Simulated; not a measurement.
**AlB₂N₃ polymorphs, one row open**

The calculation used DFT PBE, scalar-relativistic, plane waves, PAW. All cells share a 420 eV cutoff and Γ-centred k meshes spaced at most about 0.3 Å⁻¹ (about 0.25 or finer for metals, 2π included). No spin polarisation.

Temperature and zero-point effects are left out. Rows are sorted by volume; energies count from the lowest form computed. Coordination counts N atoms around Al and B (those within 1.25 times the shortest such distance or 1.15 times the sum of covalent radii; a plus sign parts nearer from farther groups). The table shows 7 of 15 forms computed.

| row | form | source | atoms | coordination | V (Å³/atom) | gap on mesh (eV) | ΔE (meV/atom) |
| --- | --- | --- | --- | --- | --- | --- | --- |
| 1 | Cm | invented | 6 | Al 4, B 3 | 9.1 | 3.23 | 0 |
| 2 | P3m1 | invented | 6 | Al 3, B 3 | 10.7 | 1.05 | 590 |
| 3 | Cmcm | invented | 12 | Al 3, B 3 | 10.8 | 3.47 | ? |
| 4 | P-1 | invented | 12 | Al 3+1, B 3 | 11.1 | 3.71 | 29 |
| 5 | Fmm2 | invented | 6 | Al 3, B 3 | 11.6 | 3.22 | 82 |
| 6 | P-6m2 | invented | 12 | Al 3, B 3 | 12.9 | 3.02 | 625 |
| 7 | P-6m2 | invented | 12 | Al 3, B 3 | 14.3 | 0 | 609 |

The cell of row 3:

```
CELL_PARAMETERS angstrom
4.07521 -2.35278 0.00000
4.07521 2.35278 0.00000
0.00000 0.00000 6.76736
ATOMIC_POSITIONS crystal
Al 0.81563 0.18437 0.75000
Al 0.18437 0.81563 0.25000
B 0.15032 0.51444 0.75000
B 0.48556 0.84968 0.75000
B 0.51444 0.15032 0.25000
B 0.84968 0.48556 0.25000
N 0.18261 0.43529 0.25000
N 0.80124 0.19876 0.25000
N 0.56471 0.81739 0.25000
N 0.43529 0.18261 0.75000
N 0.19876 0.80124 0.75000
N 0.81739 0.56471 0.75000
```

Task: How far above the lowest form does the open row lie?

Result: 79 meV/atom, which puts it above row 4 and level, within the accuracy, with row 5. Counting N atoms around Al and B, row 3 has Al 3, B 3 and the lowest form (row 1) has Al 4, B 3. Shaken at random and relaxed again, this cell falls into a cell with space group P-1 (No. 2), 50 meV/atom lower, so it is a saddle point or a shallow minimum.

An observed structure of this formula, if there is one, may be missing.

No dispersion correction is applied, so the spacing and binding between layers, chains or molecules are poorly described (P-1, Cmcm, Fmm2, P3m1, P-6m2 at 14.3 Å³/atom and others), and this can change margins and order among such cells. Kohn–Sham gaps at this level usually fall short of measured ones. Cells without such a test can be saddle points. Some structure types and database cells were kept out of the candidates from the start, so a known form may be missing.
